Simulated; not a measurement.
Consider the ligand exchange at a Zn–C bond: `CC[C](=O)[ZnH]` + `[SH][GaH2]` → `[ZnH][S][GaH2]` + `CCC=O`.

Program: an electronic-structure code. Geometries: PBE0-D4/def2-TZVP. ΔE: electronic, gas phase. CCSD(T)/CBS is the MP2 limit (def2-TZVPP, def2-QZVPP) plus CCSD(T) − MP2 in def2-TZVPP, frozen cores. For Ga outer-core shells are correlated without core-valence functions, which leaves a few kJ/mol of doubt a bond. Scalar relativity is left out up to krypton. One conformer a species, not always the lowest.

| level | ΔE (kcal/mol) |
| --- | --- |
| CCSD/def2-TZVPP | -31.4 |
| CCSD/CBS(def2) | -32.8 |

Task: What does CCSD(T)/CBS give? (Best estimate.)

Result: The calculation gave: -32.2 kcal/mol. The listed levels differ from it by 0.8, -0.6 kcal/mol.

Largest T1 diagnostic among the species: 0.016.

From PBE to PBE0 (25 % exact exchange), in def2-TZVPP and without D4, ΔE moves by −2.9 kcal/mol. In def2-TZVPP, CCSD(T) changes the Hartree–Fock value by +5.1 kcal/mol (the triples alone add +0.6 kcal/mol) and MP2 by +3.7 kcal/mol.

CCSD(T)/CBS has its own doubt, a few kJ/mol and more with outer-core shells, so smaller differences from it don't rank the levels.

Wall times of runs on species here: PBE0-D4/def2-TZVP vibrational analysis (3 runs), 30 to 49 s each. They ran on 2 to 4 threads of Arm Neoverse V2 or Intel Xeon 6975P-C (where recorded). Some shared hosts; development build.
